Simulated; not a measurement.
Predict the output of the script below (unnamed code's Python interface).

`random_alloy_licl.py`
```python
from collections import Counter
from dataclasses import dataclass

import dft as az
import numpy as np


@dataclass
class Options:
    xc: str = "LDA"
    cutoff_ev: int = 500
    k_spacing: float = 0.3
    filling: str = "fermi_dirac"
    smearing_width: float = 0.02


settings = Options()


def rocksalt(first, second, a):
    return (
        az.Lattice.fcc(a)
        .space_group(225)
        .atom(first, (0, 0, 0))
        .atom(second, (0.5, 0.5, 0.5))
        .primitive()
    )

A_FIRST, A_LAST = 5.13, 5.5


def compute(name, crystal):
    calc = (
        crystal.calculation()
        .functional(settings.xc)
        .basis(settings.cutoff_ev)
        .kpoints(spacing=settings.k_spacing)
        .occupations(settings.filling, width=settings.smearing_width)
        .band_table()
    )
    calc = calc.relax(force_tolerance=0.01, max_steps=40, fix_cell=["shape"])
    return calc.run()


def volume_per_atom(outcome):
    return abs(np.linalg.det(outcome.lattice.cell_ang)) / len(outcome.lattice.sites)


def counts(outcome):
    return Counter(site.symbol for site in outcome.lattice.sites)


def gap_ev(outcome):
    # nan where the run reports no band edges: a metal, overlapping bands, or a gap that is small against the smearing
    edges = outcome.report.get("band_edges_ev")
    return edges[1] - edges[0] if edges else float("nan")


def main() -> None:
    phases = {"LiCl": rocksalt("Li", "Cl", A_FIRST), "LiBr": rocksalt("Li", "Br", A_LAST)}
    for k in [3]:
        a = A_FIRST + (A_LAST - A_FIRST) * k / 8
        supercell = rocksalt("Li", "Cl", a).supercell(2).resolved()
        for seed in [71, 20]:
            drawn = supercell.site_disorder().occupy("Cl", Cl=8 - k, Br=k).random(seed=seed)
            phases[f"Cl{8 - k}Br{k} seed {seed}"] = drawn.crystal

    done = {name: compute(name, crystal) for name, crystal in phases.items()}

    # mixing quantities against the straight line between the end members, both on this lattice
    x = {name: counts(o)["Br"] / (counts(o)["Cl"] + counts(o)["Br"]) for name, o in done.items()}
    first, last = min(x, key=x.get), max(x, key=x.get)
    energy = {name: o.report["energy_sigma0_ev"] / len(o.lattice.sites) for name, o in done.items()}
    volume = {name: volume_per_atom(o) for name, o in done.items()}
    rows = []
    for name in sorted(done, key=x.get):
        line = lambda table: (1 - x[name]) * table[first] + x[name] * table[last]
        rows.append((name, x[name], 1000 * (energy[name] - line(energy)), volume[name], 100 * (volume[name] / line(volume) - 1), gap_ev(done[name])))
    print("| cell | x(Br) | E_mix (meV/atom) | V (A^3/atom) | excess V (%) | gap (eV) |")
    print("| --- | --- | --- | --- | --- | --- |")
    for row in rows:
        print(f"| {row[0]} | {row[1]:.3f} | {row[2]:+.1f} | {row[3]:.3f} | {row[4]:+.2f} | {row[5]:.2f} |")


if __name__ == "__main__":
    main()
```

Output of `python random_alloy_licl.py`:
```text
| cell | x(Br) | E_mix (meV/atom) | V (A^3/atom) | excess V (%) | gap (eV) |
| --- | --- | --- | --- | --- | --- |
| LiCl | 0.000 | +0.0 | 15.292 | +0.00 | 6.49 |
| Cl5Br3 seed 71 | 0.375 | +11.2 | 16.601 | +0.12 | 5.33 |
| Cl5Br3 seed 20 | 0.375 | +11.2 | 16.601 | +0.12 | 5.33 |
| LiBr | 1.000 | +0.0 | 18.729 | +0.00 | 5.15 |
```

Notes:
- Along an axis with an odd division the mesh misses the point at one half; a gap read on a finite mesh is an upper bound on this functional's gap.
- Semilocal gaps usually lie well under measured ones.
- Atoms and volume are relaxed with the cell's shape held, which in cells of lower than cubic symmetry can hide stresses and shift volumes.
- Levels are Kohn-Sham eigenvalues on this mesh, without spin-orbit coupling.
- Cells of eight mixed sites are far from the random limit, and both end members stand on the same lattice, which need not be their own. Differences under 10 to 15 meV an atom lie within the error of mesh and functional.
- The cells are prototypes set up for this calculation and needn't exist.
- Run time: 3.4 min on 1 thread of Intel(R) Xeon(R) Platinum 8259CL CPU @ 2.50GHz (Skylake/Cascade Lake), on a shared host, peak memory 0.75 GiB.
